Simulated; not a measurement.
Screening candidate structures of Te₂Mo₂Pt

Computed with DFT PBE, scalar-relativistic, plane waves, PAW. The screen uses 420 eV, coarse Γ-centred meshes (up to 0.6 Å⁻¹ on the start cell), Gaussian smearing of 0.2 eV, tolerances of 0.08 eV/Å and 0.8 GPa and 16 steps at most, with the symmetry of each start kept. No spin polarisation. Energies are free energies per atom, good to about 0.1 eV/atom between metallic cells, end volumes are rough, and groups of ends are read at 0.1 Å.

The candidates are structure types from databases with the species swapped and random cells on Wyckoff sites, with guessed sizes.

| # | made from | sites | V start (Å³/atom) |
| --- | --- | --- | --- |
| 1 | random sites (P6/mmm) | Te 2d; Mo 2e; Pt 1a | 29.8 |
| 2 | Ce2InCu2 cell (P4/mbm) | Te 4h; Mo 4g; Pt 2a | 24.0 |
| 3 | TmAl2Ge2 cell (P-3m1) | Te 2d; Mo 2d; Pt 1a | 26.0 |
| 4 | random sites (P4mm) | Te 2c; Mo 1a, 1b; Pt 1b | 23.7 |
| 5 | EuIn2As2 cell (P6_3/mmc) | Te 4f; Mo 4f; Pt 2a | 26.1 |
| 6 | random sites (Pn-3m) | Te 4c; Mo 4b; Pt 2a | 26.4 |
| 7 | random sites (P-6m2) | Te 1f, 1e; Mo 2i; Pt 1b | 28.8 |
| 8 | random sites (P6/mmm) | Te 2c; Mo 2e; Pt 1a | 26.0 |
| 9 | random sites (P4/mmm) | Te 2f; Mo 2e; Pt 1a | 23.2 |
| 10 | random sites (Cmmm) | Te 2b, 2c; Mo 4e; Pt 2a | 26.0 |
| 11 | random sites (P4_2/mmc) | Te 2a, 2c; Mo 4m; Pt 2d | 24.0 |
| 12 | HoP2Ru2 cell (I4/mmm) | Te 4d; Mo 4e; Pt 2a | 20.4 |
| 13 | random sites (P4mm) | Te 2c; Mo 2c; Pt 1a | 27.7 |
| 14 | random sites (P6/mmm) | Te 2d; Mo 2e; Pt 1b | 25.1 |
| 15 | TmGe2Rh2 cell (I4/mmm) | Te 4e; Mo 4d; Pt 2a | 22.6 |
| 16 | random sites (F-43m) | Te 16e; Mo 16e; Pt 4d, 4a | 28.6 |
| 17 | DySi2Ir2 cell (P4/nmm) | Te 2b, 2c; Mo 2a, 2c; Pt 2c | 23.1 |
| 18 | random sites (P-6m2) | Te 2i; Mo 2g; Pt 1f | 29.9 |
| 19 | random sites (P4/mmm) | Te 2e; Mo 1c, 1a; Pt 1b | 29.0 |
| 20 | random sites (P6/mmm) | Te 4h; Mo 3f, 1b; Pt 2c | 29.3 |

**Question.** Which candidates end lowest after the short relaxation, and how do the others rank?

**Answer.** The lowest end has space group P-6m2 (No. 187) and 26.2 Å³/atom; only candidate 18 reaches it. The lowest start before relaxing, candidate 2, ends 0.23 eV/atom higher, so unrelaxed energies would have misled. 1 other end lies within 0.1 eV/atom of it, so the top isn't resolved yet.

```
 #  E start (eV/atom)  E end (eV/atom)  end group  V end (Å³/atom)  finished  same end as
18               6.37             0.00      P-6m2             26.2       yes            -
 3               0.82             0.02      P-3m1             26.6       yes            -
 2               0.62             0.23     P4/mbm             19.5       yes            -
 5               0.89             0.23   P6_3/mmc             24.6       yes            -
17               0.72             0.46     P4/nmm             22.5       yes            -
12               0.86             0.64     I4/mmm             21.9       yes            -
15               0.73             0.69     I4/mmm             22.0       yes            -
13               1.56             0.72       P4mm             24.0       yes            -
 4               1.20             0.75       P4mm             23.2       yes            -
 6               1.03             0.88      Pn-3m             22.7       yes            -
16               3.10             1.00      F-43m             37.9       yes            -
11               2.12             1.10   P4_2/mmc             28.1       yes            -
10               4.42             1.18       Cmmm             30.6       yes            -
 1               2.38             1.25     P6/mmm             33.1       yes            -
 8               4.24             1.31     P6/mmm             34.1       yes            -
14               4.58             1.33     P6/mmm             34.3       yes            8
 9               1.75             1.38     P4/mmm             27.1       yes            -
19               2.11             1.64     P4/mmm             25.7       yes            -
 7               2.75             1.66      P-6m2             31.8       yes            -
20              11.54             2.48     P6/mmm             51.3       yes            -
```

Energies count from the lowest end; groups are read at 0.1 Å. Ends are matched loosely, so a merged end can be a slightly distorted copy, and ends listed apart can be strained forms of one structure.

No dispersion correction is applied, so the spacing and binding between layers, chains or molecules are poorly described (P-6m2, P-3m1), and this can change margins and order among such cells. Spin–orbit coupling, which can matter for Pt and Te, is left out. The runs shown took about 25 CPU minutes on Arm Neoverse V2, a shared host. Some candidate types were left out of the draw beforehand, so a known form may be missing.
